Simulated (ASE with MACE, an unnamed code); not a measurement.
# Site preference of P in place of Ge in Σ17 (410)[001] symmetric tilt boundary in Si with 25 % Ge, 4 of 16 solute atoms at the boundaries (64 atoms)

Aim: make P in place of Ge at several sites of Σ17 (410)[001] symmetric tilt boundary in Si with 25 % Ge, 4 of 16 solute atoms at the boundaries (64 atoms), relax each, and compare their energies.

Method: Kohn-Sham DFT, PBE, PAW (set soft_2), plane waves, in the unnamed code.

### 1. Starting point

The cell holds 64 atoms: 16 Ge and 48 Si. Cell: a = 5.541 Å, b = 11.755 Å, c = 22.215 Å, α = 90.0°, β = 90.0°, γ = 103.6°. It derives from Si and Ge. Two grains of Si, mirror images, two boundaries a cell, the joint chosen and relaxed with the MACE-MP-0b2 potential; the cell scaled by Vegard's rule for 16 Ge among 64 atoms, 4 of them put at random on the 32 sites nearest the other grain and the rest on the 32 sites farthest from it; atoms relaxed with that potential at fixed cell. Lattice constants are starting values near those of PBE. Regions: lower grain, 32 atoms (7 Ge and 25 Si); upper grain, 32 atoms (23 Si and 9 Ge).

What the set-up can't give: The cell is under 6 Å thick along one periodic direction, so every atom has periodic images of itself close by, which move with it and show among its neighbours and in g(r).

### 2. Single point at the start

The forces at the start show how far the geometry lies from a minimum of this functional.

input.yaml reads:

```yaml
crystal:
  lattice:
    - [5.54146, 0.0, 0.0]
    - [-2.77073, 11.42402, 0.0]
    - [0.0, 0.0, 22.21503]
  atoms:
    - { symbol: Ge, position: [0.22102, 0.37352, 0.98797] }
    - { symbol: Si, position: [0.69993, 0.14963, 0.0345] }
    - { symbol: Ge, position: [0.76596, 0.77775, 0.99173] }
    - { symbol: Si, position: [0.43209, 0.27755, 0.05844] }
    - { symbol: Si, position: [0.42155, 0.96755, 0.05775] }
    - { symbol: Si, position: [0.02853, 0.51159, 0.05009] }
    - { symbol: Si, position: [0.04849, 0.17867, 0.09986] }
    - { symbol: Si, position: [0.60678, 0.81053, 0.09108] }
    - { symbol: Si, position: [0.71079, 0.40684, 0.11909] }
    - { symbol: Si, position: [0.21481, 0.0296, 0.13985] }
    - { symbol: Ge, position: [0.2949, 0.64061, 0.13164] }
    - { symbol: Si, position: [0.86556, 0.26726, 0.17358] }
    - { symbol: Si, position: [0.88744, 0.87796, 0.17361] }
    - { symbol: Si, position: [0.48416, 0.49865, 0.18828] }
    - { symbol: Si, position: [0.52262, 0.12324, 0.21273] }
    - { symbol: Ge, position: [0.08008, 0.73121, 0.21789] }
    - { symbol: Si, position: [0.16444, 0.35787, 0.24366] }
    - { symbol: Ge, position: [0.69161, 0.96715, 0.25435] }
    - { symbol: Si, position: [0.76087, 0.58225, 0.26604] }
    - { symbol: Si, position: [0.33312, 0.21069, 0.29051] }
    - { symbol: Si, position: [0.36314, 0.8204, 0.30106] }
    - { symbol: Si, position: [0.9362, 0.44208, 0.31712] }
    - { symbol: Ge, position: [0.99481, 0.0587, 0.33468] }
    - { symbol: Ge, position: [0.55659, 0.67055, 0.3428] }
    - { symbol: Si, position: [0.62142, 0.29374, 0.36775] }
    - { symbol: Si, position: [0.16705, 0.90945, 0.3797] }
    - { symbol: Si, position: [0.22727, 0.52553, 0.39238] }
    - { symbol: Si, position: [0.77994, 0.13802, 0.41355] }
    - { symbol: Si, position: [0.84778, 0.76257, 0.42223] }
    - { symbol: Si, position: [0.38343, 0.3747, 0.44021] }
    - { symbol: Si, position: [0.45311, 0.98927, 0.45936] }
    - { symbol: Si, position: [0.15812, 0.65779, 0.4724] }
    - { symbol: Si, position: [0.16942, 0.9164, 0.96959] }
    - { symbol: Si, position: [0.85996, 0.59391, 0.96264] }
    - { symbol: Si, position: [0.90325, 0.20715, 0.94189] }
    - { symbol: Si, position: [0.45082, 0.8198, 0.92216] }
    - { symbol: Si, position: [0.53551, 0.44916, 0.91444] }
    - { symbol: Si, position: [0.06037, 0.05327, 0.89801] }
    - { symbol: Si, position: [0.13576, 0.67143, 0.88167] }
    - { symbol: Si, position: [0.67851, 0.29105, 0.86966] }
    - { symbol: Ge, position: [0.73289, 0.91729, 0.84547] }
    - { symbol: Ge, position: [0.31575, 0.52693, 0.83565] }
    - { symbol: Ge, position: [0.34939, 0.1453, 0.81924] }
    - { symbol: Ge, position: [0.92714, 0.76467, 0.80189] }
    - { symbol: Ge, position: [0.9646, 0.37668, 0.78939] }
    - { symbol: Ge, position: [0.5345, 0.00264, 0.76227] }
    - { symbol: Si, position: [0.59305, 0.6202, 0.75573] }
    - { symbol: Si, position: [0.1334, 0.22692, 0.73938] }
    - { symbol: Ge, position: [0.19808, 0.85658, 0.71272] }
    - { symbol: Si, position: [0.75353, 0.46842, 0.7137] }
    - { symbol: Si, position: [0.82416, 0.08736, 0.68289] }
    - { symbol: Ge, position: [0.3994, 0.70499, 0.67309] }
    - { symbol: Si, position: [0.43344, 0.32055, 0.66917] }
    - { symbol: Si, position: [0.01159, 0.9519, 0.62734] }
    - { symbol: Si, position: [0.04639, 0.55473, 0.64054] }
    - { symbol: Si, position: [0.60085, 0.18275, 0.61353] }
    - { symbol: Ge, position: [0.70216, 0.78631, 0.5885] }
    - { symbol: Si, position: [0.22906, 0.41462, 0.60006] }
    - { symbol: Si, position: [0.27941, 0.07403, 0.5457] }
    - { symbol: Si, position: [0.8683, 0.62009, 0.556] }
    - { symbol: Si, position: [0.88399, 0.30445, 0.55129] }
    - { symbol: Si, position: [0.5441, 0.80879, 0.48745] }
    - { symbol: Si, position: [0.47641, 0.51271, 0.52194] }
    - { symbol: Si, position: [0.09298, 0.20952, 0.48607] }
kpoints:
  mp_grid: { grid: [2, 1, 1] }
hamiltonian:
  xc: pbe
scf:
  occupations: { method: fermi_dirac, width: 0.025 }
output:
  forces: true
```

On the command line:

```console
> dft run input.yaml --threads 6 --pin off --max-ram 102400MiB --backend cuda --events-out ev --progress --plain --runs-dir out
```

Numbers of over 12 decimals in the logs are rounded to 6 here.

What it wrote:

```text
[...]
Pseudopotentials: kind: paw
Pseudopotential: Ge, paw, valence charge 14, recommended cutoff 420 eV (normal), Ge.paw
Pseudopotential: Si, paw, valence charge 4, recommended cutoff 420 eV (normal), Si.paw
[... 5 lines on functional and potentials left out ...]
device memory: the entry about to start is reckoned to put 7.4 GiB on a device that reports 78.6 GiB free
GPU FFT provider: cuFFT
GPU libraries: cuBLAS 13.8.2, cuFFT 12.4.0, cuSOLVER 12.3.4
Crystal: 64 atoms, lattice volume = 1406.339 Å³
Basis set: ecut = 420 eV, 27449 PW (Γ), exchange–correlation on 80×160×300 points (8 copies of the dense FFT grid, shifted against one another)
Bands: 272, of which v1, the nominal top of the filled ones, is band 208 counted from 1 (207 counted from 0)
Symmetry: 1 space group operations
Space group: P1 (ITA 1), of the structure as read, at distance tolerance 1.1e-4 Å
k-points: 2
[... 5 lines on functional and potentials left out ...]
Initial density: superposition of atomic densities (neutral atoms: chi_scale 0, normalization atom), corrected by the library's trained network
Initial wavefunctions: pseudopotential atomic-orbital guess
GPU buffer pool allocated for 480000 grid points (all kernels)
GPU transforms: local potential and band sums: pruned to the plane-wave sphere, on 40×80×150
[...]
SCF iter   1: F=—  HF=-99231.239085 eV  |F-HF|=—  |Δ(HF+E_count)|=         —  Δρ=2.23e-3  dr2=2.41e-1  ethr=1.77e-3  ⟨swp⟩=6.0  Hψ=2230  notcnv=0  defer=46
preconditioner: auto → Resta (q_TF=auto, 2.227 Å⁻¹)  ε∞=5.3  [insulator: Δε(μ)=0.571 eV  Ē_g=7.623 eV  σ=0.025 eV  W_gap=1.00  n_scr=238 (ndim 8)  ℏωp=15.8 eV  f_vac=0.003  D(μ)=0.00/eV (n_scr^D=0)  ε∞_Penn≈5.3]
SCF iter   2: F=—  HF=-99231.211078 eV  |F-HF|=—  |Δ(HF+E_count)|=   2.80e-2  Δρ=1.30e-3  dr2=5.56e-2  ethr=5.78e-5  ⟨swp⟩=2.0  Hψ=634  notcnv=0  defer=101
SCF iter   3: F=—  HF=-99231.208400 eV  |F-HF|=—  |Δ(HF+E_count)|=   2.68e-3  Δρ=6.03e-4  dr2=3.71e-3  ethr=1.34e-5  ⟨swp⟩=2.0  Hψ=860  notcnv=0  defer=39
automatic band count: iteration 3 solves 241 bands in place of 272: the levels show a gap, and the empty bands left out lie too high to hold charge; the band table lists the bands solved (type scf.n_extra_bands for more)
SCF iter   4: F=—  HF=-99231.204380 eV  |F-HF|=—  |Δ(HF+E_count)|=   4.02e-3  Δρ=2.04e-4  dr2=7.63e-4  ethr=8.93e-7  ⟨swp⟩=2.0  Hψ=846  notcnv=0  defer=39
SCF iter   5: F=—  HF=-99231.204868 eV  |F-HF|=—  |Δ(HF+E_count)|=   4.88e-4  Δρ=6.94e-5  dr2=6.54e-5  ethr=1.84e-7  ⟨swp⟩=2.0  Hψ=846  notcnv=0  defer=39
SCF iter   6: F=—  HF=-99231.204699 eV  |F-HF|=—  |Δ(HF+E_count)|=   1.69e-4  Δρ=1.41e-5  dr2=4.05e-6  ethr=1.57e-8  ⟨swp⟩=2.0  Hψ=846  notcnv=0  defer=39
SCF iter   7: F=—  HF=-99231.204704 eV  |F-HF|=—  |Δ(HF+E_count)|=   4.68e-6  Δρ=6.93e-6  dr2=7.02e-7  ethr=9.75e-10  ⟨swp⟩=2.0  Hψ=846  notcnv=0  defer=39
SCF iter   8: F=-99231.204703 eV  HF=-99231.204703 eV  |F-HF|=1.48e-8  |Δ(HF+E_count)|=   3.05e-7  Δρ=2.16e-6  dr2=7.60e-8  ethr=2.40e-11  ⟨swp⟩=3.0  Hψ=1787  notcnv=0
SCF 1 converged in 8 iterations: F = -99231.204703 eV  dr2 = 7.60e-8
[...]
SCF converged after 8 iterations
Free energy (F): -99231.204703 eV
Harris-Foulkes:  -99231.204703 eV  (|F-HF|=1.48e-8)
Internal energy: -99231.204695 eV  (E = F + TS)
E sigma→0 (E₀):  -99231.204699 eV
Entropy (-TS):   -0.000008 eV (-0.000 meV/atom)
Fermi energy:    6.321745 eV
--- Per-component energies (eV) ---
[...]
Σ components = -99231.204703   (vs F -99231.204703, Δ=0.00e0)
--- Forces (eV/Å), atoms counted from 1 ---
  atom   1  Ge    -0.00062879    -0.15939202    -0.10111763
  atom   2  Si    -0.20483113    -0.53111062    -0.38759681
  atom   3  Ge    -0.06347818    -0.17882632    -0.01581548
  atom   4  Si    -0.05745482     0.02777752     0.00244797
[...]
atom  64  Si    -0.12590834     0.17378369    -0.18303111
  max |Σ_I F_I| component: 1.62e-5 eV/Å
```

Wall time 5.1 s (1 × NVIDIA H100 80GB HBM3 with 6 threads of AMD EPYC 7R13 (Zen 3), shared host); peak memory 1.2 GiB; 4 s of CPU time.

The column dr2 measures how far the density is from self-consistency, as an energy; F and HF (Harris–Foulkes) agree once it is small.

That memory is the host's; the program planned 7.4 GiB on the GPU.

The r.m.s. force at the start is 0.16 eV/Å.

### 3. Relaxation

With the cell held, the atoms are moved downhill towards a nearby minimum.

input.yaml reads:

```yaml
crystal:
  lattice:
    - [5.54146, 0.0, 0.0]
    - [-2.77073, 11.42402, 0.0]
    - [0.0, 0.0, 22.21503]
  atoms:
    [... the 64 atom lines of step 2 ...]
kpoints:
  mp_grid: { grid: [2, 1, 1] }
hamiltonian:
  xc: pbe
scf:
  occupations: { method: fermi_dirac, width: 0.025 }
output:
  forces: true
relax:
  f_tol: 0.05
  max_steps: 150
```

What it wrote:

```text
[...]
GPU FFT provider: cuFFT
GPU libraries: cuBLAS 13.8.2, cuFFT 12.4.0, cuSOLVER 12.3.4
Crystal: 64 atoms, lattice volume = 1406.339 Å³
Basis set: ecut = 420 eV, 27449 PW (Γ), exchange–correlation on 80×160×300 points (8 copies of the dense FFT grid, shifted against one another)
Bands: 272, of which v1, the nominal top of the filled ones, is band 208 counted from 1 (207 counted from 0)
Symmetry: 1 space group operations
[...]
k-points: 2
[...]
GPU buffer pool allocated for 480000 grid points (all kernels)
[...]
SCF iter   1: F=—  HF=-99231.239086 eV  |F-HF|=—  |Δ(HF+E_count)|=         —  Δρ=2.23e-3  dr2=2.41e-1  ethr=1.77e-3  ⟨swp⟩=6.0  Hψ=2230  notcnv=0  defer=46
[...]
SCF iter   5: F=—  HF=-99231.204694 eV  |F-HF|=—  |Δ(HF+E_count)|=   3.25e-4  Δρ=6.91e-5  dr2=6.54e-5  ethr=1.83e-7  ⟨swp⟩=2.0  Hψ=846  notcnv=0  defer=101
SCF iter   6: F=-99231.204701 eV  HF=-99231.204699 eV  |F-HF|=2.53e-6  |Δ(HF+E_count)|=   4.35e-6  Δρ=1.41e-5  dr2=4.07e-6  ethr=1.50e-8  ⟨swp⟩=4.0  Hψ=1386  notcnv=0
SCF 1 converged in 6 iterations: F = -99231.204701 eV  dr2 = 4.07e-6
[...]
relax step   1: F+E_penalty+E_count = -99231.20470108 eV  Δ(F+E_penalty+E_count) = +0.000e0 eV  max|allowed force component| = 6.558e-1 eV/Å  Δτ_max = 0.0000 Å  (6 SCF iters, dr2 threshold 6.25e-5 eV, accepted)
[... from here on, the SCF cycles and remarks between the steps are left out ...]
relax step   2: F+E_penalty+E_count = -99231.67131947 eV  Δ(F+E_penalty+E_count) = -4.666e-1 eV  max|allowed force component| = 6.900e-1 eV/Å  Δτ_max = 0.1948 Å  (6 SCF iters, dr2 threshold 2.69e-5 eV, accepted)
relax step   3: F+E_penalty+E_count = -99231.94568931 eV  Δ(F+E_penalty+E_count) = -2.744e-1 eV  max|allowed force component| = 8.863e-1 eV/Å  Δτ_max = 0.2000 Å  (6 SCF iters, dr2 threshold 2.98e-5 eV, accepted)
relax step   4: F+E_penalty+E_count = -99232.26772532 eV  Δ(F+E_penalty+E_count) = -3.220e-1 eV  max|allowed force component| = 1.061e0 eV/Å  Δτ_max = 0.1950 Å  (6 SCF iters, dr2 threshold 1.00e-4 eV, accepted)
relax step   5: F+E_penalty+E_count = -99232.59475078 eV  Δ(F+E_penalty+E_count) = -3.270e-1 eV  max|allowed force component| = 1.002e0 eV/Å  Δτ_max = 0.1950 Å  (6 SCF iters, dr2 threshold 1.00e-4 eV, accepted)
relax step   6: F+E_penalty+E_count = -99232.84670166 eV  Δ(F+E_penalty+E_count) = -2.520e-1 eV  max|allowed force component| = 4.590e-1 eV/Å  Δτ_max = 0.1960 Å  (6 SCF iters, dr2 threshold 1.00e-4 eV, accepted)
relax step   7: F+E_penalty+E_count = -99232.99876258 eV  Δ(F+E_penalty+E_count) = -1.521e-1 eV  max|allowed force component| = 1.422e-1 eV/Å  Δτ_max = 0.2000 Å  (6 SCF iters, dr2 threshold 4.43e-5 eV, accepted)
relax step   8: F+E_penalty+E_count = -99233.00951824 eV  Δ(F+E_penalty+E_count) = -1.076e-2 eV  max|allowed force component| = 6.651e-2 eV/Å  Δτ_max = 0.0478 Å  (7 SCF iters, accepted)
relax step   9: F+E_penalty+E_count = -99233.01075815 eV  Δ(F+E_penalty+E_count) = -1.240e-3 eV  max|allowed force component| = 5.116e-2 eV/Å  Δτ_max = 0.0158 Å  (6 SCF iters, accepted)
relax step  10: F+E_penalty+E_count = -99233.01136812 eV  Δ(F+E_penalty+E_count) = -6.100e-4 eV  max|allowed force component| = 4.897e-3 eV/Å  Δτ_max = 0.0101 Å  (6 SCF iters, accepted)
SCF converged after 6 iterations
Free energy (F): -99233.011368 eV
[...]
Internal energy: -99233.011368 eV  (E = F + TS)
E sigma→0 (E₀):  -99233.011368 eV
Fermi energy:    6.357140 eV
[...]
Σ components = -99233.011368   (vs F -99233.011368, Δ=0.00e0)
--- Forces (eV/Å), atoms counted from 1 ---
  atom   1  Ge     0.00266125    -0.00173436    -0.00140746
  atom   2  Si     0.00077880     0.00047495     0.00050806
  atom   3  Ge    -0.00007304    -0.00002291    -0.00340365
  atom   4  Si     0.00107435     0.00038308    -0.00292871
[...]
atom  64  Si    -0.00125880    -0.00015938    -0.00015289
  max |Σ_I F_I| component: 8.02e-6 eV/Å
--- Relaxed structure (10 steps of the walk, 10 accepted, 0 SCFs on fresh bases) ---
  F+E_penalty+E_count = -99233.01136812 eV   max|allowed force component| = 4.897e-3 eV/Å
  atoms:
    - { symbol: Ge, position: [0.210589, 0.371211, 0.987232] }
    - { symbol: Si, position: [0.679344, 0.140332, 0.032617] }
    - { symbol: Ge, position: [0.757722, 0.777972, 0.990794] }
    - { symbol: Si, position: [0.410799, 0.269723, 0.057818] }
[...]
- { symbol: Si, position: [0.083245, 0.217278, 0.485653] }
```

Wall time 12 s (1 × NVIDIA H100 80GB HBM3 with 6 threads); peak memory 1.3 GiB.

That memory is the host's; the program planned 7.4 GiB on the GPU.

The relaxation converged after 10 steps, 1.81 eV below its start, with a largest force component of 0.0049 eV/Å.

(Continued in part 2 of 4.)

[Logs are printed without paths, hosts, clocks, repeated set-up lines and the standing remarks that a program may print on its own settings, such as how far it seeks lower states.]

[Hosts, paths, dates, database ids (printed as entryN), source tags and the programs' standing remarks are cut or masked in the printed files.]
